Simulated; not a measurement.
## P started on a F site in rocksalt LiF, 64 atoms, charge 0

All numbers come from an electronic-structure code (PAW, plane waves, no spin–orbit coupling) at the single k point (¼, ¼, ¼) without its symmetry partners. The atoms were relaxed with PBEsol in a fixed cell; other functionals are single points on those atoms unless said otherwise. The valence top and gap of the host come from its small cell on a dense mesh, with the band extrema sought between the mesh points, lined up by the mean potential, PBEsol gap 9.05 eV, HSE06 gap 11.54 eV.

Cell: a = 8.015 Å, b = 8.015 Å, c = 8.015 Å, α = 90.00°, β = 90.00°, γ = 90.00°.

Nearest atoms after relaxation, from the placed atom (for vacancies from the middle of the vacant sites): Li at 2.25 Å, Li at 2.26 Å, Li at 2.26 Å, Li at 2.26 Å, Li at 2.26 Å, Li at 2.26 Å, F at 2.87 Å, F at 2.88 Å.

Chemical potentials μ are those of reference phases of the elements at zero temperature by the same functional (the usual solids, diamond for C, grey Sn, and the molecules H2, N2, O2, F2, Cl2, Br2 and S8).

| functional | E(defect) − E(host) − Σ nμ + q·E_VBM (eV) | monopole (eV) | alignment (eV) | formation energy at E_F = VBM (eV) | moment (μB) | wall time, shared host |
| --- | --- | --- | --- | --- | --- | --- |
| PBEsol | 10.77 | 0.00 | 0.00 | 10.77 | 2.0 | 72 s on 7 threads of Neoverse-V2 (relaxation) |

(1) Estimate the formation energy and moment that HSE06 gives on these atoms.

HSE06 one-electron levels near the gap (the ten most localised at most), from the host's valence top:

```
level (eV)  spin  filling  atoms sharing it  element of the atom with most weight
      4.07    up     1.00               2.8                                     P
      4.09    up     1.00               2.8                                     P
      4.60    up     1.00               3.0                                     P
      5.16  down     1.00               3.0                                     P
      7.45  down     0.00               3.0                                     P
      7.47  down     0.00               3.0                                     P
```

PBEsol tends to spread a hole over several anions where a hybrid would trap it on one, and single points on PBEsol atoms lack that distortion.

All elements are taken at their own reference at once; growth conditions shift these energies, within the limits that competing phases set.

One k point and a cell of this size can leave errors of several tenths of an eV in such numbers.

## Answers

(1) 10.94 eV at E_F = VBM, moment 2.0 μB.
